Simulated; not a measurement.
# NbW (Fm-3m): a series of runs

Runs on NbW. Level: PBE. Tasks: single point.

All numbers are computed with an electronic-structure code; they aren't measurements. Logs are shortened: lines on timing, memory, paths and dates and some standing lists are left out, and cuts for length are marked.

**1. The structure**

It takes space group Fm-3m (No. 225, cubic). The conventional cell has a = 5.347 Å, b = 5.347 Å, c = 5.347 Å, α = 90.00°, β = 90.00°, γ = 90.00°. Nb (site symmetry m-3m) is surrounded by 6 W at 2.67 Å. Around W (site symmetry m-3m) lie 6 Nb at 2.67 Å.

The cell was built by a generator and needn't be a form met in nature.

**2. Single point, PBE, 17.96 Å³/atom (volume scaled by 0.94)**

The input, input.yaml:

```yaml
crystal:
  lattice:
    - [0.0, 2.61871144, 2.61871144]
    - [2.61871144, 0.0, 2.61871144]
    - [2.61871144, 2.61871144, 0.0]
  atoms:
    - { symbol: Nb, position: [0.0, 0.0, 0.0] }
    - { symbol: W, position: [0.5, 0.5, 0.5] }
kpoints:
  mp_grid: { grid: [9, 9, 9] }
scf:
  occupations: { method: fermi_dirac, width: 0.05 }
hamiltonian:
  xc: pbe
  pseudopotentials: { kind: all_electron, lapw: { basis_error: 0.0005 } }
output:
  forces: true
  stress: true
  eigenvalues: true
```

Potentials or basis: all-electron LAPW, scalar-relativistic.

On the command line:

```console
dft run input.yaml --threads 1 --pin off --max-ram 3072MiB --backend cpu --events-out ev --progress --plain --runs-dir out
```

Standard output:

```text
Warning: RAYON_NUM_THREADS=1 ignored (pool sized by the plan → 1); use --threads N
LAPW: plane waves up to 9.028 Å⁻¹, error target 5.0e-4 eV per atom; small_component_spin mean_spin; Nb in spheres of 1.251 Å, 31 of its electrons in bands, Dirac shells []; W in spheres of 1.368 Å, 44 of its electrons in bands, Dirac shells [] (how accurate: hamiltonian.pseudopotentials.lapw.basis_error, Limitations)
Engine: dft, aarch64-unknown-linux-gnu
Pseudopotentials: kind: all_electron
Pseudopotential: Nb, LAPW, valence charge 31, lapw/all_electron/scalar/gaussian/Nb, Koelling and Harmon's equation, gaussian nucleus
Pseudopotential: W, LAPW, valence charge 44, lapw/all_electron/scalar/gaussian/W, Koelling and Harmon's equation, gaussian nucleus
Functional definition: PBE
  parameter kappa = 0.804
  parameter beta = 0.06672455060314922
  exchange = pbe_x(kappa = kappa, mu = beta*pi^2/3)
  correlation = pbe_c(beta = beta)
Crystal: 2 atoms, lattice volume = 35.916 Å³
Basis set: ecut = 310.51494777274524 eV, 459 PW (Γ), exchange–correlation at level 2
Bands: 45, of which v1, the nominal top of the filled ones, is band 38 counted from 1 (37 counted from 0)
Symmetry: 48 space group operations
Space group: Fm-3m (ITA 225), of the structure as read, at distance tolerance 3.3e-5 Å
k-points: 35 of 729
Non-local potential: Nb, projectors of the file, none
Non-local potential: W, projectors of the file, none
Initial density: superposition of atomic densities (chi_scale 0.1, normalization cell, long waves kept (reshape's long-wave potential 0.00 eV rms))
Initial wavefunctions: plane waves of lowest kinetic energy (no species holds an atomic orbital)
Functional: x = pbe(κ = 0.804, μ = 0.2195149727645171), c = pbe(β = 0.06672455060314922)
iter 1 solved again at ethr=2.90e-3 eV; its pass at ethr=1.00e-1 eV (dr2=2.18e0 eV) is discarded
SCF iter   1: F=—  HF=-543146.259376 eV  |F-HF|=—  |Δ(HF+E_count)|=         —  Δρ=6.45e-2  dr2=2.18e0  ethr=2.90e-3  ⟨swp⟩=2.0  Hψ=9527  notcnv=0
preconditioner: auto → none  [insulator: Δε(μ)=0.127 eV  Ē_g=23.562 eV  σ=0.050 eV  W_gap=0.50  n_scr=14 (ndim 8)  ℏωp=34.5 eV  f_vac=0.000  D(μ)=1.14/eV (n_scr^D=14)  ε∞_Penn≈3.1]
SCF iter   2: F=—  HF=-543146.723405 eV  |F-HF|=—  |Δ(HF+E_count)|=   4.64e-1  Δρ=8.22e-2  dr2=4.23e0  ethr=2.90e-3  ⟨swp⟩=2.8  Hψ=4803  notcnv=0
iter 3 solved again at ethr=1.25e-4 eV; its pass at ethr=2.90e-3 eV (dr2=9.38e-2 eV) is discarded
SCF iter   3: F=—  HF=-543145.520522 eV  |F-HF|=—  |Δ(HF+E_count)|=    1.20e0  Δρ=1.87e-2  dr2=9.38e-2  ethr=1.25e-4  ⟨swp⟩=2.0  Hψ=7560  notcnv=0
SCF iter   4: F=—  HF=-543145.493889 eV  |F-HF|=—  |Δ(HF+E_count)|=         —  Δρ=6.31e-3  dr2=2.19e-2  ethr=1.25e-4  ⟨swp⟩=2.0  Hψ=4801  notcnv=0
the basis was enlarged: its passes take 828.3 KiB over the memory plan, 1 of 1 planned eigensolver slots
SCF iter   5: F=—  HF=-543145.483512 eV  |F-HF|=—  |Δ(HF+E_count)|=   1.04e-2  Δρ=1.70e-3  dr2=6.05e-4  ethr=2.93e-5  ⟨swp⟩=2.0  Hψ=4675  notcnv=0
SCF iter   6: F=—  HF=-543145.483538 eV  |F-HF|=—  |Δ(HF+E_count)|=   2.61e-5  Δρ=9.12e-4  dr2=3.96e-4  ethr=8.07e-7  ⟨swp⟩=3.0  Hψ=4774  notcnv=0
SCF iter   7: F=—  HF=-543145.483314 eV  |F-HF|=—  |Δ(HF+E_count)|=   2.24e-4  Δρ=9.47e-5  dr2=2.52e-6  ethr=5.28e-7  ⟨swp⟩=2.0  Hψ=4685  notcnv=0
SCF iter   8: F=—  HF=-543145.483313 eV  |F-HF|=—  |Δ(HF+E_count)|=   1.05e-6  Δρ=2.91e-5  dr2=3.28e-7  ethr=3.37e-9  ⟨swp⟩=2.1  Hψ=4689  notcnv=0
SCF iter   9: F=-543145.483312 eV  HF=-543145.483312 eV  |F-HF|=3.96e-9  |Δ(HF+E_count)|=   1.44e-7  Δρ=2.62e-6  dr2=3.36e-9  ethr=4.37e-10  ⟨swp⟩=2.0  Hψ=4685  notcnv=0
SCF 1 converged in 9 iterations: F = -543145.483312 eV  dr2 = 3.36e-9
SCF converged after 9 iterations
Free energy (F): -543145.483312 eV
Harris-Foulkes:  -543145.483312 eV  (|F-HF|=3.96e-9)
Internal energy: -543145.475995 eV  (E = F + TS)
E sigma→0 (E₀):  -543145.479654 eV
Entropy (-TS):   -0.007318 eV (-3.659 meV/atom)
Fermi energy:    22.559757 eV
--- Per-component energies (eV) ---
  E_band       = -9066.348115
  E_kinetic    = 599430.419575
  E_xc         = -12074.438422
  E_electrostatic = -1130501.457148  (all electrons and nuclei)
  E_smearing   = -0.007318  (= −TS)
  E_closure    = 0.000000  (closes the sum)
  E_atoms      = -543126.336746  (free atoms, spherical and without spin; not in F)
  Σ components = -543145.483312   (vs F -543145.483312, Δ=0.00e0)
  Basis errors (estimates in eV, not in F): energy 1.7e-4 per atom: plane waves 1.5e-4 (8.3e-5 summed), levels above the bands 1.3e-85, relativity 3.9e-8, radial functions 1.7e-5, core shells 2.6e-8; eigenvalues (radial functions only) 7.0e-7; not estimated: angular momenta, meshes, grids; target (lapw.basis_error) 5.0e-4; muffin-tin radii Nb 1.251 Å, W 1.368 Å
--- Forces (eV/Å), atoms counted from 1 ---
  atom   1  Nb     0.00000000    -0.00000000     0.00000000
  atom   2  W     -0.00000000     0.00000000    -0.00000000
  max |Σ_I F_I| component: 3.55e-30 eV/Å
--- Stress (GPa, compression-positive) ---
       13.362484       0.000000       0.000000
        0.000000      13.362484       0.000000
        0.000000       0.000000      13.362484
  P = ⅓ Tr σ = 13.3625 GPa (133.625 kbar)
--- Band table (eV; the first three rows and the last of 35) ---
  k-point 0: bands = ["-412.1331", "-394.9526", "-394.9526", "-394.9526", "-320.0159", "-320.0159", "-320.0159", "-210.0272", "-210.0272", "-210.0272", "-209.9766", "-209.9766", "-169.6054", "-169.6054", "-169.6054", "-169.5765", "-169.5765", "-50.9236", "-31.8140", "-15.2632", "-15.2632", "-15.2632", "-7.8867", "-7.8867", "-7.8867", "-5.2168", "-5.1812", "-5.1812", "-5.1812", "-5.1432", "-5.1432", "-5.1432", "15.4145", "18.8328", "18.8328", "19.1850", "19.1850", "19.1850", "28.0130", "28.0130", "28.0130", "29.9493", "30.9199", "30.9199", "35.3071"]
  k-point 1: bands = ["-412.1331", "-394.9526", "-394.9526", "-394.9526", "-320.0159", "-320.0159", "-320.0159", "-210.0272", "-210.0272", "-210.0272", "-209.9766", "-209.9766", "-169.6054", "-169.6054", "-169.6054", "-169.5765", "-169.5765", "-50.9232", "-31.8140", "-15.2649", "-15.2618", "-15.2618", "-7.9124", "-7.8987", "-7.8987", "-5.2166", "-5.1815", "-5.1815", "-5.1811", "-5.1451", "-5.1451", "-5.1451", "15.7220", "19.0441", "19.0441", "19.1757", "19.3867", "19.3867", "27.5836", "27.7136", "27.7136", "29.8642", "29.8642", "30.4862", "34.0614"]
  k-point 2: bands = ["-412.1331", "-394.9526", "-394.9526", "-394.9526", "-320.0159", "-320.0159", "-320.0159", "-210.0272", "-210.0272", "-210.0272", "-209.9766", "-209.9766", "-169.6054", "-169.6054", "-169.6054", "-169.5765", "-169.5765", "-50.9222", "-31.8141", "-15.2692", "-15.2581", "-15.2581", "-7.9768", "-7.9291", "-7.9291", "-5.2162", "-5.1824", "-5.1824", "-5.1811", "-5.1497", "-5.1497", "-5.1497", "16.5915", "19.2060", "19.6624", "19.6624", "19.9760", "19.9760", "26.5216", "26.8489", "26.8489", "27.9306", "27.9306", "31.3118", "32.1228"]
  k-point 34: bands = ["-412.1331", "-394.9526", "-394.9526", "-394.9526", "-320.0159", "-320.0159", "-320.0159", "-210.0272", "-210.0272", "-210.0272", "-209.9766", "-209.9766", "-169.6054", "-169.6054", "-169.6054", "-169.5765", "-169.5765", "-50.9192", "-31.8064", "-15.3511", "-15.3455", "-15.2577", "-8.0173", "-7.9226", "-7.9066", "-5.2147", "-5.1837", "-5.1832", "-5.1813", "-5.1579", "-5.1538", "-5.1518", "18.9147", "19.3357", "19.8436", "20.3546", "22.1632", "23.5486", "23.9136", "24.7019", "25.8895", "26.4403", "26.6828", "27.6636", "32.3351"]
```

It took 23 s on 1 thread of Arm Neoverse V1, shared host; peak memory 0.37 GiB.

What came out:

* Free energy: -543145.4833 eV
* Pressure: 13.4 GPa
* Band gap on the k mesh: none (metal or under the smearing width)

**3. Single point, PBE, 18.34 Å³/atom (volume scaled by 0.96)**

Changes to input.yaml since step 2:

```diff
@@ -2,5 +2,5 @@
   lattice:
-    - [0.0, 2.61871144, 2.61871144]
-    - [2.61871144, 0.0, 2.61871144]
-    - [2.61871144, 2.61871144, 0.0]
+    - [0.0, 2.6371536775, 2.6371536775]
+    - [2.6371536775, 0.0, 2.6371536775]
+    - [2.6371536775, 2.6371536775, 0.0]
   atoms:
```

Potentials or basis: all-electron LAPW, scalar-relativistic.

On the command line:

```console
dft run input.yaml --threads 1 --pin off --max-ram 3072MiB --backend cpu --events-out ev --progress --plain --runs-dir out
```

Wall time 25 s (1 thread of Arm Neoverse V1, shared host); peak memory 0.37 GiB.

It converged, with:

| Property | Result |
| --- | --- |
| Free energy | -543145.5361 eV |
| Pressure | 8.8 GPa |
| Band gap on the k mesh | none (metal or under the smearing width) |

**4. Single point, PBE, 18.72 Å³/atom (volume scaled by 0.98)**

Changes to input.yaml since step 3:

```diff
@@ -2,5 +2,5 @@
   lattice:
-    - [0.0, 2.6371536775, 2.6371536775]
-    - [2.6371536775, 0.0, 2.6371536775]
-    - [2.6371536775, 2.6371536775, 0.0]
+    - [0.0, 2.655341519, 2.655341519]
+    - [2.655341519, 0.0, 2.655341519]
+    - [2.655341519, 2.655341519, 0.0]
   atoms:
```

On the command line:

```console
dft run input.yaml --threads 1 --pin off --max-ram 3072MiB --backend cpu --events-out ev --progress --plain --runs-dir out
```

It took 25 s on 1 thread of Arm Neoverse V1, shared host; peak memory 0.36 GiB.

The run converged. Its results:

* Free energy: -543145.5684 eV
* Pressure: 4.8 GPa
* Band gap on the k mesh: none (metal or under the smearing width)

**5. Single point, PBE, 19.10 Å³/atom**

Changes to input.yaml since step 4:

```diff
@@ -2,5 +2,5 @@
   lattice:
-    - [0.0, 2.655341519, 2.655341519]
-    - [2.655341519, 0.0, 2.655341519]
-    - [2.655341519, 2.655341519, 0.0]
+    - [0.0, 2.67328356, 2.67328356]
+    - [2.67328356, 0.0, 2.67328356]
+    - [2.67328356, 2.67328356, 0.0]
   atoms:
```

On the command line:

```console
dft run input.yaml --threads 1 --pin off --max-ram 3072MiB --backend cpu --events-out ev --progress --plain --runs-dir out
```

It took 25 s on 1 thread of Arm Neoverse V1, shared host; peak memory 0.36 GiB.

Results (log left out):

- Free energy: -543145.5822 eV
- Pressure: 1.1 GPa
- Band gap on the k mesh: none (metal or under the smearing width)

**6. Single point, PBE, 19.49 Å³/atom (volume scaled by 1.02)**

Changes to input.yaml since step 5:

```diff
@@ -2,5 +2,5 @@
   lattice:
-    - [0.0, 2.67328356, 2.67328356]
-    - [2.67328356, 0.0, 2.67328356]
-    - [2.67328356, 2.67328356, 0.0]
+    - [0.0, 2.6909879406, 2.6909879406]
+    - [2.6909879406, 0.0, 2.6909879406]
+    - [2.6909879406, 2.6909879406, 0.0]
   atoms:
```

Potentials or basis: all-electron LAPW, scalar-relativistic.

On the command line:

```console
dft run input.yaml --threads 1 --pin off --max-ram 3072MiB --backend cpu --events-out ev --progress --plain --runs-dir out
```

Wall time 25 s (1 thread of Arm Neoverse V1, shared host); peak memory 0.36 GiB.

The run converged. Its results:

- Free energy: -543145.5794 eV
- Pressure: -2.2 GPa
- Band gap on the k mesh: none (metal or under the smearing width)

**7. Single point, PBE, 19.87 Å³/atom (volume scaled by 1.04)**

Changes to input.yaml since step 6:

```diff
@@ -2,5 +2,5 @@
   lattice:
-    - [0.0, 2.6909879406, 2.6909879406]
-    - [2.6909879406, 0.0, 2.6909879406]
-    - [2.6909879406, 2.6909879406, 0.0]
+    - [0.0, 2.7084623779, 2.7084623779]
+    - [2.7084623779, 0.0, 2.7084623779]
+    - [2.7084623779, 2.7084623779, 0.0]
   atoms:
```

On the command line:

```console
dft run input.yaml --threads 1 --pin off --max-ram 3072MiB --backend cpu --events-out ev --progress --plain --runs-dir out
```

Run time: 25 s. Hardware: 1 thread of Arm Neoverse V1, shared host; peak memory 0.36 GiB.

The run converged. Its results:

* Free energy: -543145.5615 eV
* Pressure: -5.2 GPa
* Band gap on the k mesh: none (metal or under the smearing width)

**8. Single point, PBE, 20.25 Å³/atom (volume scaled by 1.06)**

Changes to input.yaml since step 7:

```diff
@@ -2,5 +2,5 @@
   lattice:
-    - [0.0, 2.7084623779, 2.7084623779]
-    - [2.7084623779, 0.0, 2.7084623779]
-    - [2.7084623779, 2.7084623779, 0.0]
+    - [0.0, 2.7257141957, 2.7257141957]
+    - [2.7257141957, 0.0, 2.7257141957]
+    - [2.7257141957, 2.7257141957, 0.0]
   atoms:
```

On the command line:

```console
dft run input.yaml --threads 1 --pin off --max-ram 3072MiB --backend cpu --events-out ev --progress --plain --runs-dir out
```

It took 24 s on 1 thread of Arm Neoverse V1, shared host; peak memory 0.36 GiB.

The run converged. Its results:

| Item | Value |
| --- | --- |
| Free energy | -543145.5300 eV |
| Pressure | -7.9 GPa |
| Band gap on the k mesh | none (metal or under the smearing width) |

**9. The reference run**

An earlier run on the cell as given: functional PBE; potentials or basis all-electron LAPW, scalar-relativistic; cutoff 275 eV (chosen from the basis error); basis error allowed 0.001 eV/atom; k mesh 9 × 9 × 9; occupations fermi-dirac, width 0.05 eV; no spin polarisation.

- Pressure: 1.1 GPa
- Band gap on the k mesh: none (metal or under the smearing width)
